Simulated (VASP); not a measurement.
VASP inputs for SnGe (zincblende)

INCAR

```
NBANDS = 21
ISMEAR = -1
LASPH = .TRUE.
EDIFF = 1E-7
LCHARG = .FALSE.
PREC = Accurate
IBRION = 2
ISIF = 3
ENCUT = 600
NSW = 40
LWAVE = .FALSE.
GGA = PS
EDIFFG = -5E-3
NELM = 120
LREAL = .FALSE.
SIGMA = 0.02
```

KPOINTS

```
KPOINTS created by Atomic Simulation Environment
0
Gamma
6 6 6
0 0 0
```

POSCAR

```
Sn Ge
 1.0000000000000000
     0.0000000000000000    3.1091231586591657    3.1091231586591657
     3.1091231586591657    0.0000000000000000    3.1091231586591657
     3.1091231586591657    3.1091231586591657    0.0000000000000000
 Sn  Ge
   1   1
Cartesian
  0.0000000000000000  0.0000000000000000 -0.0000000000000000
  1.5545615793295828  1.5545615793295828  1.5545615793295828
```

VASP ran with the recommended PBE PAW datasets (28 valence electrons in the cell).

**Question.** Predict the results.

**Answer.** relaxed cell vector lengths 4.327, 4.327, 4.327 Å; relaxed cell volume 57.28 Å³.

The PBEsol relaxation behind this (2 atoms in its input) took 10 s (wall time) on one MPI rank of Intel Xeon 6975P-C. The command was `mpirun -np 1 vasp_std`. The host was shared, so the time is rough.
